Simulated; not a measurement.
All numbers below come from DFT PBE, scalar-relativistic, plane waves, PAW. All cells share a 420 eV cutoff and Γ-centred k meshes spaced at most about 0.3 Å⁻¹ (about 0.25 or finer for metals, 2π included). No spin polarisation.

Each guess is relaxed in cell and atoms at zero pressure, on a coarse mesh first where it starts far from rest and then on a converged one. The steps can't lower the symmetry of the start, but it can rise. Energies are static (0 K, no zero-point motion).

Two unrelaxed guesses for AlGa3As2:

A.

```
CELL_PARAMETERS angstrom
6.20084 0.00000 0.00000
-3.10042 5.37008 0.00000
0.00000 0.00000 3.34781
ATOMIC_POSITIONS crystal
Al 0.00000 0.00000 0.00000
Ga 0.50000 0.50000 0.50000
Ga 0.50000 0.00000 0.50000
Ga 0.00000 0.50000 0.50000
As 0.66667 0.33333 0.00000
As 0.33333 0.66667 0.00000
```

B.

```
CELL_PARAMETERS angstrom
2.72964 1.57596 4.62974
-2.72964 1.57596 4.62974
0.00000 -3.15191 4.62974
ATOMIC_POSITIONS crystal
Al 0.50000 0.50000 0.50000
Ga 0.00000 0.50000 0.50000
Ga 0.50000 0.00000 0.50000
Ga 0.50000 0.50000 0.00000
As 0.12462 0.12462 0.12462
As 0.87538 0.87538 0.87538
```

Task: Which guess leads to the lower structure, and by how much?

Result: B ends lower, by 25 meV/atom. A: P6/mmm at 18.6 Å³/atom → P6/mmm at 22.8 Å³/atom; B: R-3m at 19.9 Å³/atom → R-3m at 20.3 Å³/atom. Counting As atoms around Al and Ga (those within 1.25 times the shortest such distance or 1.15 times the sum of covalent radii; the shortest distance is added where it is long for a bond), the end of A has Al 6 from 3.7 Å, Ga 4 and the end of B has Al 6 from 3.0 Å, Ga 2 from 2.9 Å. End of A. Conventional cell: a = 6.376 Å, c = 3.881 Å. Al has 6 As at 3.68 Å, 12 Ga at 3.73 Å and 2 Al at 3.88 Å (long contacts); Ga is surrounded by 4 As at 2.67 Å, 4 Ga at 3.19 Å and 4 Al at 3.73 Å; As has 6 Ga at 2.67 Å, 5 As at 3.68–3.88 Å and 3 Al at 3.68 Å. End of B. Conventional cell: a = 5.200 Å, c = 15.575 Å. Al has 6 Ga at 3.00 Å and 6 As at 3.00 Å; Ga is surrounded by 4 Ga at 2.60 Å, 2 As at 2.95 Å, 2 Al at 3.00 Å and 4 As at 3.71 Å; As is surrounded by 3 Ga at 2.95 Å, 3 Al at 3.00 Å, 3 As at 3.00 Å and 6 Ga at 3.71 Å.

Ends held by symmetry can be saddle points. Neither end is the lowest form computed: that has space group R-3m (No. 166) and lies 0.34 eV/atom below the better end. Even the lowest of the cells shown lies +0.26 eV/atom against the elements. The k mesh leaves some 4 meV/atom of noise in the energy of each metallic cell. Some candidate types were left out of the draw beforehand, so a known form may be missing.
